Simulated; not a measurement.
The numbers come from plane-wave PAW DFT: r2SCAN, no spin polarisation, 500 eV, 5×5×8 Γ-centred k points, fermi-dirac occupations (width 0.071 eV). Nothing was relaxed.

Computed maps in the lattice plane spanned by a (left to right, 5.45 Å, 17 points from zero) and b (bottom to top, 5.44 Å, 16 points from zero), 97° apart, at height 0.000 along c. The fields are smooth PAW ones with compensation charges, not the true ones near nuclei.

Valence density. Digits on a logarithmic scale: 0 up to 0.03 e/Å³, each further digit a factor of 1.6, 9 from 1.3 e/Å³ up:
```
87777666876544567
67899876655444456
68999986544444445
79999996444444445
79999986444444445
68999875555444445
56888756776544444
45565557997555655
54444456776578886
65444445555789998
75444444446899999
75444444446999999
65444444456899998
66544445566789987
87654456786667777
98655557997555568
```

ELF. Ten even steps from '0' (0.01) to '9' (1.00):
```
96356426998422479
33788752465444555
26744773123445531
58400685113445532
78501783134445532
58877751477544432
15787415999522210
01343129999213431
10122259995147875
52344457741577788
72355444313871058
52355443115860048
21355443213774476
35554445642578873
99742248996246536
99521139999311259
```

Task: The cell is LaTiH₂. Which atoms lie within 0.2 Å of this plane, and where (fractions of a and b)?

Result: H at (0.00, 0.00), H at (0.50, 0.00), H at (0.50, 0.50), La at (0.20, 0.74), La at (0.80, 0.26). The whole cell:
```xyz
8
Lattice="5.4482 0.0000 0.0000 -0.6671 5.3944 0.0000 0.0000 0.0000 3.2807" Properties=species:S:1:pos:R:3 pbc="T T T"
H     0.0000    0.0000    0.0000
Ti    1.3387    1.2461    1.6404
Ti    3.4424    4.1483    1.6404
H     2.7241    0.0000    0.0000
H    -0.3336    2.6972    1.6404
H     2.3905    2.6972    0.0000
La    0.5986    3.9703    0.0000
La    4.1824    1.4241    0.0000
```

Origin: a known structure type with other elements, at an estimated volume, so it need not be a known compound. Caveats: atoms or cell far from equilibrium; f levels without a U or exact exchange are poorly placed.

The run behind this (8 atoms in its input) took 81 s (wall time) on one thread (processor not recorded). The program was a development build.
